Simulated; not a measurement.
Method: DFT PBE, scalar-relativistic, plane waves, PAW. The screen uses 420 eV, coarse Γ-centred meshes (up to 0.6 Å⁻¹ on the start cell), Gaussian smearing of 0.2 eV, tolerances of 0.08 eV/Å and 0.8 GPa and 16 steps at most, with the symmetry of each start kept. No spin polarisation. Energies are free energies per atom, good to about 0.1 eV/atom between metallic cells, end volumes are rough, and groups of ends are read at 0.1 Å.

Two unrelaxed guesses for K₂In₂Ag₃:

A.

```xyz
7
Lattice="2.9786 1.7197 4.8657 -2.9786 1.7197 4.8657 0.0000 -3.4394 4.8657" Properties=species:S:1:pos:R:3 pbc="T T T"
K     0.0000    0.0000    7.2985
K     0.0000    0.0000    0.0000
In    0.0000    0.0000    4.1310
In    0.0000    0.0000   10.4661
Ag    0.0000   -1.7197    2.4328
Ag    1.4893    0.8598    2.4328
Ag   -1.4893    0.8598    2.4328
```

B.

```xyz
7
Lattice="-2.9052 2.9052 5.6295 2.9052 -2.9052 5.6295 2.9052 2.9052 -5.6295" Properties=species:S:1:pos:R:3 pbc="T T T"
K     0.0000    2.9052    2.8148
K     2.9052    0.0000    2.8148
In    0.0000    0.0000    4.5897
In    0.0000    0.0000    6.6693
Ag    0.0000    0.0000    0.0000
Ag    0.0000    0.0000    9.0282
Ag    0.0000    0.0000    2.2308
```

Question: Does the order of the two change on relaxation?

Answer: As given, A is lower by 0.57 eV/atom. Relaxed, A is lower by 0.28 eV/atom, so the order holds. A goes from R-3m at 21.4 Å³/atom to R-3m at 29.4 Å³/atom and gains 0.66 eV/atom. B goes from I4/mmm at 27.2 Å³/atom to I4/mmm at 40.2 Å³/atom and gains 0.95 eV/atom. The closest pair in A goes from In–Ag at 2.42 Å to In–Ag at 2.91 Å. The closest pair in B goes from In–In at 2.08 Å to Ag–Ag at 2.67 Å. At the end: counting all near atoms (those within 1.25 times the shortest distance at each site; a plus sign parts nearer from farther groups; a slash parts the counts of unlike sites), A has K 6+2/12, In 3+1, Ag 10 and B has K 4+4, In 2, Ag 2/2+4.

Run times: of two of the runs behind this (PBE cell relaxation; inputs of 7 atoms), the shorter needed 80 s of wall time and the longer 1.9 min, on one thread of Arm Neoverse V1. Launch command: `dft run input.yaml --threads 1 --pin off --max-ram 2560MiB --backend cpu --events-out ev --progress --plain --runs-dir out`. The hosts were shared, and the program was a development build.
